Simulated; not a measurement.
Level of theory: DFT PBE, scalar-relativistic, plane waves, PAW. Settings: cutoff 420 eV, Γ-centred meshes spaced at most about 0.3 Å⁻¹, and about 0.25 Å⁻¹ or finer for metals (2π included), Gaussian smearing. No spin polarisation.

These are static total energies at zero pressure.

Compare these two cells of B5Ru3, each relaxed at this level.

1.

```
B Ru
1.0
     2.91821    0.00000    0.00000
    -1.45910    2.52724    0.00000
     0.00000    0.00000   10.10760
B Ru
5 3
Direct
  0.00000 0.00000 0.64226
  0.33333 0.66667 0.71644
  0.00000 0.00000 0.35774
  0.33333 0.66667 0.28356
  0.66667 0.33333 0.00000
  0.00000 0.00000 0.85864
  0.00000 0.00000 0.14136
  0.33333 0.66667 0.50000
```

2.

```
B Ru
1.0
     2.92285    0.00000    0.00000
    -1.46143    2.53127    0.00000
     0.00000    0.00000   10.02764
B Ru
5 3
Direct
  0.00000 0.00000 0.64260
  0.33333 0.66667 0.72026
  0.00000 0.00000 0.35740
  0.33333 0.66667 0.27974
  0.33333 0.66667 0.00000
  0.00000 0.00000 0.14058
  0.00000 0.00000 0.85942
  0.33333 0.66667 0.50000
```

Question: Which is lower in energy, and by how much?

Answer: Cell 2 is lower, by 57 meV/atom. Cell 1 has space group P-6m2 (No. 187), 9.3 Å³/atom and no gap on its mesh; cell 2 has space group P-6m2 (No. 187), 9.3 Å³/atom and no gap. Counting B atoms around Ru (those within 1.25 times the shortest such distance or 1.15 times the sum of covalent radii, 1.27 where that leaves under three; a slash parts the counts of unlike sites), cell 1 and cell 2 both have Ru 7/8. Cell 1 and cell 2 both hold B–B nets. Both come from invented guesses.

Cells relaxed within their symmetry can be saddle points.
